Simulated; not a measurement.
Theory: DFT PBE, scalar-relativistic, plane waves, PAW. All cells share a 420 eV cutoff and Γ-centred k meshes spaced about 0.3 Å⁻¹ or finer (0.25 for metals, 2π included). No spin polarisation in the final relaxations.

Temperature and zero-point effects are left out. All come from trial cells, and lower structures may exist.

**Question.** Which of these relaxed structures of InAg4Cl3 is the lowest in energy?
A.

```
CELL_PARAMETERS angstrom
3.48626 0.00000 0.00000
0.00000 6.80842 0.00000
0.00000 0.00000 8.17624
ATOMIC_POSITIONS crystal
In 0.50000 0.00000 0.50000
Ag 0.00000 0.79972 0.74185
Ag 0.00000 0.20028 0.25815
Ag 0.00000 0.20028 0.74185
Ag 0.00000 0.79972 0.25815
Cl 0.50000 0.50000 0.25600
Cl 0.50000 0.50000 0.74400
Cl 0.50000 0.00000 0.00000
```

B.

```
CELL_PARAMETERS angstrom
3.00329 1.73395 6.81413
-3.00329 1.73395 6.81413
0.00000 -3.46790 6.81413
ATOMIC_POSITIONS crystal
In 0.91462 0.91462 0.91462
Ag 0.62976 0.09080 0.62976
Ag 0.09080 0.62976 0.62976
Ag 0.62976 0.62976 0.09080
Ag 0.67340 0.67340 0.67340
Cl 0.35761 0.35761 0.35761
Cl 0.55240 0.55240 0.55240
Cl 0.15232 0.15232 0.15232
```

C.

```
CELL_PARAMETERS angstrom
3.51234 0.00000 0.00000
0.00000 6.37756 0.00000
0.00000 0.00000 8.45887
ATOMIC_POSITIONS crystal
In 0.00000 0.50000 0.00000
Ag 0.00000 0.00000 0.50000
Ag 0.50000 0.50000 0.74319
Ag 0.00000 0.00000 0.00000
Ag 0.50000 0.50000 0.25681
Cl 0.50000 0.00000 0.25429
Cl 0.00000 0.50000 0.50000
Cl 0.50000 0.00000 0.74571
```

D.

```
CELL_PARAMETERS angstrom
3.71623 2.14556 5.11337
-3.71623 2.14556 5.11337
0.00000 -4.29113 5.11337
ATOMIC_POSITIONS crystal
In 0.19466 0.19466 0.19466
Ag 0.52647 0.52647 0.52647
Ag 0.54783 0.92246 0.54783
Ag 0.54783 0.54783 0.92246
Ag 0.92246 0.54783 0.54783
Cl 0.24783 0.73709 0.24783
Cl 0.24783 0.24783 0.73709
Cl 0.73709 0.24783 0.24783
```

**Answer.** D. It has space group R3m (No. 160); the next, B, with space group R3m (No. 160), lies 75 meV/atom higher. Counting Cl atoms around Ag and In (those within 1.25 times the shortest such distance or 1.15 times the sum of covalent radii; a plus sign parts nearer from farther groups; the shortest distance is added where it is long for a bond; a slash parts the counts of unlike sites), the lowest has In 3, Ag 2/3 and the next has In 3+6 from 3.5 Å, Ag 1/2+2.

Cells relaxed within their symmetry can be saddle points. Some types were kept out of the candidates beforehand, so the set may lack a known form.

Run times: 8 of the runs behind this (inputs of 8 atoms; 3 unconverged or failed) lasted 64 s to 4.5 min of wall time each (median 1.9 min), on one thread of Arm Neoverse V2. Launch command: `dft run input.yaml --threads 1 --pin off --max-ram 2560MiB --backend cpu --events-out ev --progress --plain --runs-dir out`. The hosts were shared with other jobs. The program was a development build.
